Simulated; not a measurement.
## ¹⁷⁵Lu NMR of the central transition in LuPO₄

Cell: an entry of the Crystallography Open Database (COD) (the cell was measured well above room temperature) whose atoms were relaxed with PBE, the cell held.

Space group I4_1/amd:1 (No. 141); a = 6.7951, c = 5.9618 Å.

| site | Wyckoff | site symmetry | x | y | z |
| --- | --- | --- | --- | --- | --- |
| Lu | 4a | -4m2 | 0.0000 | 0.5000 | 0.2500 |
| P | 4b | -4m2 | 0.0000 | 0.0000 | 0.5000 |
| O | 16h | .m. | 0.0000 | 0.1776 | 0.3371 |

One atom of each set is listed; the run and its k-mesh use a cell of 12 atoms with edges of 5.65, 5.65, 5.65 Å.

Level of theory: DFT, PBE, plane waves and PAW, with spin–orbit coupling, 420 eV cutoff, Γ-centred 5×5×5 k-points, Fermi–Dirac smearing 0.02 eV.

¹⁷⁵Lu has I = 7/2 and Q = 3490 mb (Pyykkö 2018); at 35.2 T its Larmor frequency is ν₀ = 171.1 MHz (from the bare nuclear moment; shielding lowers the observed one by a per cent or two). Only the quadrupole interaction is simulated: positions count from each site's isotropic chemical shift, and shift anisotropy, dipolar and J coupling are left out.

Simulated pattern of one Lu site (static powder, Gaussian broadening 200 kHz):

| offset (kHz) | height |
| --- | --- |
| -3775.9 | 0 |
| -3580.9 | 22 |
| -3385.9 | 100 |
| -3190.8 | 70 |
| -2995.8 | 50 |
| -2800.8 | 42 |
| -2605.8 | 37 |
| -2410.8 | 34 |
| -2215.8 | 32 |
| -2020.8 | 30 |
| -1825.7 | 29 |
| -1630.7 | 28 |
| -1435.7 | 27 |
| -1240.7 | 26 |
| -1045.7 | 25 |
| -850.7 | 26 |
| -655.7 | 25 |
| -460.7 | 25 |
| -265.6 | 25 |
| -70.6 | 24 |
| 124.4 | 20 |
| 319.4 | 20 |
| 514.4 | 21 |
| 709.4 | 22 |
| 904.4 | 24 |
| 1099.5 | 26 |
| 1294.5 | 30 |
| 1489.5 | 35 |
| 1684.5 | 50 |
| 1879.5 | 71 |
| 2074.5 | 16 |
| 2269.5 | 0 |

**Question.** Which |C_Q| and η does the pattern imply?

**Answer.** The pattern spans 5380 kHz before broadening and its centre of gravity is at -1033 kHz, which fixes P_Q; the places of the horns and steps fix η. That gives P_Q = 263 MHz, |C_Q| = 263 MHz and η = 0.00. The sign of C_Q can't be read from the pattern.

An axis of threefold or higher order runs through Lu, so V_zz lies along it and η is zero.

At this cell the principal stresses reach 5 GPa in size with PBE, which can matter for small gradients.

The run behind this (12 atoms in its input) took 2.8 min on one thread of Arm Neoverse V1. The command was `dft run input.yaml --threads 1 --pin off --max-ram 2560MiB --backend cpu --events-out ev --progress --plain --runs-dir out`. The host was shared, so the time is rough. The program was a development build.
